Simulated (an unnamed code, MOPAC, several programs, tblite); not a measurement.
## LaN (honeycomb monolayer) from semi-empirical methods to plane-wave DFT

LaN as a honeycomb monolayer, relaxed with r2SCAN in the unnamed code, was computed with several methods. In-plane lattice: a = 4.039 Å, b = 4.039 Å, γ = 120.0°; thickness between the outer nuclei 0.01 Å. Around La lie 3 N at 2.33 Å; around N lie 3 La at 2.33 Å. The cell comes from a prototype generator: it can be a known phase or a hypothetical one. Spin polarisation is off.

```cif
data_structure
_symmetry_space_group_name_H-M 'P 1'
_symmetry_Int_Tables_number 1
_cell_length_a 4.0395
_cell_length_b 4.0395
_cell_length_c 24.6000
_cell_angle_alpha 90.000
_cell_angle_beta 90.000
_cell_angle_gamma 120.000
_cell_volume 347.63
loop_
_atom_site_label
_atom_site_type_symbol
_atom_site_fract_x
_atom_site_fract_y
_atom_site_fract_z
_atom_site_occupancy
La1 La 0.33333 0.66667 0.33322 1
N1 N 0.66667 0.33333 0.33344 1
```
Two periodic directions, a and b.

Gaps and times are for a single point on this cell. Times are rough, from shared hosts (Arm Neoverse V1), and each method has its own mesh and cell size. PM7 (MOPAC) and PM6 (MOPAC): levels, charges or heat of formation failed a check of plausibility, so no values are given. PM6 (MOPAC), PM7 (MOPAC), GFN1-xTB (tblite), GFN2-xTB (tblite) treat a cluster of cells at its zone centre, which samples few k points: where these miss a band edge, the gap comes out too large for that reason alone. Gaps from k meshes are read at a limited set of points (mesh, symmetry points, PBE's band edges), so each method's own least gap may be somewhat smaller. xTB and the PM methods were fitted mostly to molecules, and can miss a solid's gap by electronvolts. d marks a direct gap, i an indirect one (no mark: not told apart), a dash a value that wasn't computed or didn't pass its checks.

| method | kind | gap (eV) | atoms computed | processor time |
| --- | --- | --- | --- | --- |
| PM7 (MOPAC) | semi-empirical | – | 18 | – |
| GFN1-xTB (tblite) | tight binding | 0 | 18 | – |
| GFN2-xTB (tblite) | tight binding | 0 | 18 | – |
| PM6 (MOPAC) | semi-empirical | – | 18 | – |
| light PBE (260 eV and a coarse mesh) | light plane-wave | overlap 0.18 | 2 | 2.9 s |
| PBE | semilocal | overlap 0.19 | 2 | 13 s |
| r2SCAN | semilocal | overlap 0.02 | 2 | 38 s |

Runs without a result: PBE/single zeta (GPAW) (single point).

With PBE and r2SCAN the bands overlap or touch, or nearly. Semilocal functionals can close a real gap, so this doesn't show a metal; small gaps of other methods may in turn close between the points read or with spin-orbit coupling, and the solid may be a semimetal.

The runs are scalar-relativistic, without spin-orbit coupling.
